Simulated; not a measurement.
Put K₂CaInC₆N₆ in Fm-3m (No. 225): K on 8c; Ca on 4a; In on 4b; C on 24e; N on 24e. The cell of K₂CaInC₆N₆ is invented: cyanide-bridged rock-salt net of two metals, 2 guest cations a cell.

Level of theory: DFT PBE, scalar-relativistic, plane waves, PAW. Cutoff 420 eV, Γ-centred mesh, Gaussian smearing, no spin polarisation.

The zero of energy is the elements' standard structures at the same level (N₂ as a molecule); no fitted shifts are applied.

Task: Which cell and coordinates does it relax to?

Result:

Space group Fm-3m (No. 225). a = 11.879 Å, b = 11.879 Å, c = 11.879 Å, α = 90.00°, β = 90.00°, γ = 90.00°
```tsv
atom	site	symmetry	x	y	z
K	8c	-43m	0.2500	0.7500	0.7500
Ca	4a	m-3m	0.0000	0.0000	0.0000
In	4b	m-3m	0.5000	0.0000	0.0000
C	24e	4m.m	0.2149	0.0000	0.0000
N	24e	4m.m	0.3140	0.0000	0.0000
```

K is surrounded by 12 C at 4.22 Å and 12 N at 4.27 Å (long against covalent radii, as for large ions); Ca is surrounded by 6 C at 2.55 Å; In has 6 N at 2.21 Å; C has 1 N at 1.18 Å, 1 Ca at 2.55 Å, 1 In at 3.39 Å, 4 C at 3.61 Å, 4 N at 4.04 Å and 4 K at 4.22 Å; N has 1 C at 1.18 Å, 1 In at 2.21 Å, 4 N at 3.12 Å, 1 Ca at 3.73 Å, 4 C at 4.04 Å and 4 K at 4.27 Å. Another local minimum with the same sites may exist.

Task: And its energy and gap?

Result: The energy over the elements is +0.13 eV/atom and the gap on the 6×6×6 mesh of the 16-atom cell is 0 eV (a metal). It can't be a ground state, since the elements alone are lower.

The last run used Gaussian smearing of 0.10 eV. An odd number of electrons in the primitive cell allows no gap without spin; a larger cell or a magnetic state could open one. The reference form of C is held partly by dispersion forces, which this level lacks. Symmetry constrained the relaxation, so the result can be a saddle point.

Wall time of the runs with 16 atoms in the input, where recorded: PBE single point (3 runs), 9 to 41 s each; PBE cell relaxation (2 runs), 67 s to 1.7 min each. They ran on one thread of AMD EPYC 7R13 (Zen 3). Launch command: `dft run input.yaml --threads 1 --pin off --max-ram 2560MiB --backend cpu --events-out ev --progress --plain --runs-dir out`. This isn't a like-for-like benchmark. The hosts were shared, and the program was a development build.
